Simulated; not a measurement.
**Calculated ¹⁸¹Ta nuclear quadrupole resonance for TaNO under strain**

Cell: a COD entry, relaxed with PBE at fixed cell and then changed (z compressed by 3 %, ions relaxed).

```
Ta N O
1.0
     4.99000    0.00000    0.00000
     0.00000    5.05000    0.00000
    -0.88509    0.00000    4.97040
Ta N O
4 4 4
Direct
  0.29331 0.04487 0.21455
  0.70669 0.54487 0.28545
  0.70669 0.95513 0.78545
  0.29331 0.45513 0.71455
  0.44140 0.75617 0.48369
  0.55860 0.25617 0.01631
  0.55860 0.24383 0.51631
  0.44140 0.74383 0.98369
  0.06525 0.33624 0.33500
  0.93475 0.83624 0.16500
  0.93475 0.66376 0.66500
  0.06525 0.16376 0.83500
```

Sites (sets of like atoms) are named by element and the number of their first atom in this list.

Method: Kohn–Sham DFT, PBE, plane waves and PAW, scalar-relativistic, 420 eV cutoff, Γ-centred 6×6×6 k-points, Fermi–Dirac smearing 0.02 eV.

¹⁸¹Ta: I = 7/2, Q = 3170 mb (year-2017 value). Static lattice, zero field.

**Question.** Predict the zero-field ¹⁸¹Ta lines of each site.

**Answer.** For I = 7/2 and η = 0 the lines are |C_Q|/14 times 1, 2 and 3; η shifts the lowest up most.

```json
{"site": "Ta", "atoms": "1, 2, 3, 4", "V_zz (10²¹ V/m²)": "16.05", "C_Q (MHz)": "1231", "η": "0.89", "line frequencies (MHz)": "162.2, 216.3, 241.1"}
```

Without spin–orbit coupling the gradients at and beside Ta can be off by some per cent, at some sites by more. With these PAW files V_zz is typically within 2 to 3 % of all-electron values, but misses above 10 % occur on Ta. At this changed cell the PBE pressure is 11 GPa.

Time and hardware: the run behind this (12 atoms in its input) needed 42 s (wall time) on 4 threads of Arm Neoverse V1, with a peak memory of 0.87 GiB. Command: `dft run input.yaml --threads 4 --pin off --max-ram 8192MiB --backend cpu --events-out ev --progress --plain --runs-dir out`. The host was shared, so the time is rough. The program was a development build.
